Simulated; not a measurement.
input.yaml

```yaml
crystal:
  lattice:
    - [2.4849123881, 0.0, 0.0]
    - [-1.242456194, 2.1519972542, 0.0]
    - [0.0, 0.0, 8.0182170156]
  atoms:
    - { symbol: Mn, position: [1.0, 1.0, 0.0] }
    - { symbol: Mn, position: [1.0, 1.0, 0.5] }
    - { symbol: Mn, position: [0.3333333333, 0.6666666667, 0.25] }
    - { symbol: Mn, position: [0.6666666667, 0.3333333333, 0.75] }
hamiltonian:
  xc: pbe
  pseudopotentials:
    kind: paw
    paw:
      Mn: "pseudopotentials/Mn.paw"
basis:
  ecutwfc: 420
  fft_grid_basis: typed
kpoints:
  mp_grid: { grid: [19, 19, 5], shift: [0, 0, 0] }
magnetization:
  spin_polarized: false
scf:
  occupations: { method: fermi_dirac, width: 0.1 }
output:
  write_density: true
  write_potential: true
  elf: true
  volumetric_format: npy
```

Terminal output

```
Engine: dft, x86_64-unknown-linux-gnu
Pseudopotentials: kind: paw
Pseudopotential: Mn, paw, valence charge 15, recommended cutoff 420 eV (normal) 
Functional definition: PBE
  parameter kappa = 0.804
  parameter beta = 0.06672455060314922
  exchange = pbe_x(kappa = kappa, mu = beta*pi^2/3)
  correlation = pbe_c(beta = beta)
Crystal: 4 atoms, lattice volume = 42.878 Å³
Basis set: ecut = 420 eV, 813 PW (Γ)
Bands: 36, of which v1, the nominal top of the filled ones, is band 30 counted from 1 (29 counted from 0)
Symmetry: 24 space group operations
Space group: P63/mmc (ITA 194), of the structure as read, at distance tolerance 3.5e-5 Å
k-points: 120 of 1805
Non-local potential: Mn, projectors of the file, l = 0: 3, l = 1: 2, l = 2: 3, l = 3: 1
PAW form: soft (Blöchl's): semilocal exchange-correlation on the pseudo side does not see the compensation charge
PAW one-centre angular grid: Mn, 590 points (default); XC on 64 Gauss nodes
Initial density: superposition of atomic densities (neutral atoms: chi_scale 0, normalization atom), corrected by the library's trained network
Initial wavefunctions: pseudopotential atomic-orbital guess
Functional: x = pbe(κ = 0.804, μ = 0.2195149727645171), c = pbe(β = 0.06672455060314922)
SCF iter   1: F=—  HF=-15595.232657 eV  |F-HF|=—  |Δ(HF+E_count)|=         —  Δρ=1.06e-2  dr2=1.80e-2  ethr=1.77e-3  ⟨swp⟩=5.2  Hψ=28379  notcnv=0  defer=1
automatic band count: the SCF goes on with 42 bands, as 36 were too few: the levels above may hold too much charge
SCF iter   2: F=—  HF=-15595.230674 eV  |F-HF|=—  |Δ(HF+E_count)|=   1.98e-3  Δρ=4.90e-3  dr2=5.85e-3  ethr=3.01e-5  ⟨swp⟩=1.9  Hψ=6440  notcnv=0  defer=12
SCF iter   3: F=—  HF=-15595.230352 eV  |F-HF|=—  |Δ(HF+E_count)|=   3.21e-4  Δρ=2.15e-3  dr2=9.67e-4  ethr=9.76e-6  ⟨swp⟩=1.0  Hψ=4966  notcnv=0  defer=12
SCF iter   4: F=—  HF=-15595.230370 eV  |F-HF|=—  |Δ(HF+E_count)|=   1.72e-5  Δρ=7.24e-4  dr2=1.03e-4  ethr=1.61e-6  ⟨swp⟩=2.0  Hψ=7229  notcnv=0  defer=12
SCF iter   5: F=—  HF=-15595.230352 eV  |F-HF|=—  |Δ(HF+E_count)|=   1.79e-5  Δρ=6.85e-5  dr2=7.29e-7  ethr=1.71e-7  ⟨swp⟩=2.5  Hψ=7080  notcnv=0  defer=12
SCF iter   6: F=—  HF=-15595.230356 eV  |F-HF|=—  |Δ(HF+E_count)|=   4.87e-6  Δρ=1.66e-5  dr2=8.26e-8  ethr=1.67e-10  ⟨swp⟩=5.4  Hψ=16401  notcnv=0
SCF iter   7: F=-15595.230356 eV  HF=-15595.230356 eV  |F-HF|=2.07e-10  |Δ(HF+E_count)|=   2.32e-9  Δρ=1.14e-6  dr2=2.86e-10  ethr=1.38e-10  ⟨swp⟩=1.0  Hψ=10482  notcnv=0
SCF 1 converged in 7 iterations: F = -15595.230356 eV  dr2 = 2.86e-10
SCF converged after 7 iterations
Free energy (F): -15595.230356 eV
Harris-Foulkes:  -15595.230356 eV  (|F-HF|=2.07e-10)
Internal energy: -15595.055870 eV  (E = F + TS)
E sigma→0 (E₀):  -15595.143113 eV
Entropy (-TS):   -0.174487 eV (-43.622 meV/atom)
Fermi energy:    20.329581 eV
--- Per-component energies (eV) ---
  E_band       = -625.595430
  E_kinetic    = 1234.562294
  E_local      = -6236.820782  (includes V_loc(G=0)·N_el)
  E_nonlocal   = 945.211367
  E_hartree    = 2597.987153
  E_xc         = -463.574368
  E_vxc        = -594.141780  (∫ρ·V_xc dr)
  E_paw        = -5184.619048  (= ΣΔE_a)
  E_vpaw       = -1170.381391  (= ΣTr[D̂ρ^β])
  E_aug_tail   = -0.000035  (compensation charges beyond the density's cutoff)
  E_ewald      = -8487.802450
  E_smearing   = -0.174487  (= −TS)
  E_closure    = -0.000000  (closes the sum)
  Σ components = -15595.230356   (vs F -15595.230356, Δ=0.00e0)
--- Band table (eV; the first three rows and the last of 120) ---
  k-point 0: bands = ["-58.9084", "-58.8354", "-58.8154", "-58.7416", "-27.9843", "-27.6237", "-27.5602", "-27.3035", "-27.3035", "-27.2521", "-27.2521", "-27.2473", "-27.2473", "-27.1954", "-27.1954", "-27.1875", "12.0108", "14.3196", "14.3492", "15.8031", "18.6792", "18.7370", "19.1307", "19.1307", "19.1521", "19.1521", "19.3195", "19.5552", "19.5552", "19.6268", "19.6268", "20.5806", "20.5806", "20.9831", "21.0388", "21.0388", "21.4865", "21.4865", "22.0583", "22.0583", "29.5896", "36.8896"]
  k-point 1: bands = ["-58.9044", "-58.8528", "-58.7979", "-58.7456", "-27.9654", "-27.7181", "-27.4647", "-27.3009", "-27.3009", "-27.2665", "-27.2665", "-27.2328", "-27.2328", "-27.2075", "-27.1981", "-27.1981", "12.1192", "13.6037", "15.0106", "15.7874", "18.7815", "18.8402", "19.1571", "19.1571", "19.1823", "19.1823", "19.2738", "19.5081", "19.5081", "19.5760", "19.5760", "20.6393", "20.6393", "20.6767", "21.0064", "21.0064", "21.5492", "21.5492", "22.0102", "22.0102", "30.0694", "34.9459"]
  k-point 2: bands = ["-58.8929", "-58.8750", "-58.7756", "-58.7574", "-27.9108", "-27.8253", "-27.3544", "-27.2933", "-27.2933", "-27.2815", "-27.2815", "-27.2652", "-27.2178", "-27.2178", "-27.2058", "-27.2058", "12.4381", "12.9466", "15.4822", "15.7103", "18.9692", "19.1469", "19.2243", "19.2243", "19.2482", "19.2482", "19.2638", "19.4240", "19.4240", "19.4651", "19.4651", "19.9733", "20.7723", "20.7723", "20.9105", "20.9105", "21.7042", "21.7042", "21.8791", "21.8791", "31.3180", "33.0172"]
  k-point 119: bands = ["-58.7243", "-58.7239", "-58.7025", "-58.7021", "-27.7994", "-27.7917", "-27.7638", "-27.7218", "-27.6585", "-27.6482", "-27.6035", "-27.5873", "-27.4129", "-27.4039", "-27.3786", "-27.3424", "16.9619", "16.9749", "17.3305", "17.3531", "17.5114", "17.5178", "17.5527", "17.6089", "18.6878", "18.7366", "18.8000", "18.8095", "20.2407", "20.2600", "20.9143", "20.9570", "21.7943", "21.8808", "22.0513", "22.0517", "26.6104", "26.8414", "28.1069", "28.1113", "28.6268", "28.9895"]
```

Launched by

```sh
dft run input.yaml --threads 1 --pin off --max-ram 3584MiB --backend cpu --events-out ev --progress --plain --runs-dir out
```

On 1 thread of Intel(R) Xeon(R) Platinum 8259CL CPU @ 2.50GHz (Skylake/Cascade Lake) (shared host) this took about 20 s of wall time and 20 s of CPU time.
